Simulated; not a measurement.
## Competing defect configurations in rocksalt KF, charge +1

Calculated with an electronic-structure code (density functional theory, PAW, plane waves); no spin–orbit coupling unless a column names it. Supercell F32K32Si, charge +1, a = 10.612 Å, b = 10.612 Å, c = 10.612 Å, α = 90.00°, β = 90.00°, γ = 90.00°, the single k point (¼, ¼, ¼). All starts hold the same atoms, so total energies compare directly. Each was relaxed with PBEsol in a fixed cell; other functionals are single points on PBEsol atoms.

Starts (places in fractions of the cell):
- start 1: Si started in the widest void at (0.375, 0.375, 0.375)
- start 2: an added Si started as a split pair with a F atom at (0.250, 0.500, 0.500)
- start 3: Si started at a second open point at (0.375, 0.375, 0.500)
- start 4: Si started midway between two neighbours at (0.375, 0.500, 0.500)

Q: Which start is likely to end lowest, and by about how much?

A: All starts ended in one structure, by their energies and neighbours.

```tsv
start	PBEsol energy above the lowest (eV)	HSE06 energy above the lowest (eV)	moment (μB, PBEsol)	nearest atoms at the end (Å)
start 1	0.00	0.00	1.0	F 1.79, F 1.93, F 1.94, K 2.88
start 2	0.00	0.00	1.0	F 1.78, F 1.94, F 1.94, K 2.88
start 3	0.00	0.00	1.0	F 1.78, F 1.93, F 1.95, K 2.88
start 4	0.00	0.00	1.0	F 1.78, F 1.93, F 1.94, K 2.88
```

 In start 1, start 2, start 3 an atom moved over 1.2 Å, so the end is another structure than the start's name says.

Nearest atoms count from the first placed atom, else from the first vacant site. Each end is a point of small forces, not tested as a minimum, and a lower structure may exist that no start reached.

Wall times with 65 atoms in the input: PBEsol relaxation (4 runs), 24 to 33 s each; HSE06 single point (4 runs), 53 s each. They ran on one NVIDIA GB300 GPU, with 8 threads of Arm Neoverse V2. Launch command: `dft run in.yaml --threads 8 --pin off --max-ram 118750MiB --runs-dir r --events-out ev --progress --plain --backend cuda --devices 0,`. This isn't a like-for-like benchmark. The hosts were shared, so the times are rough. The program was a development build.
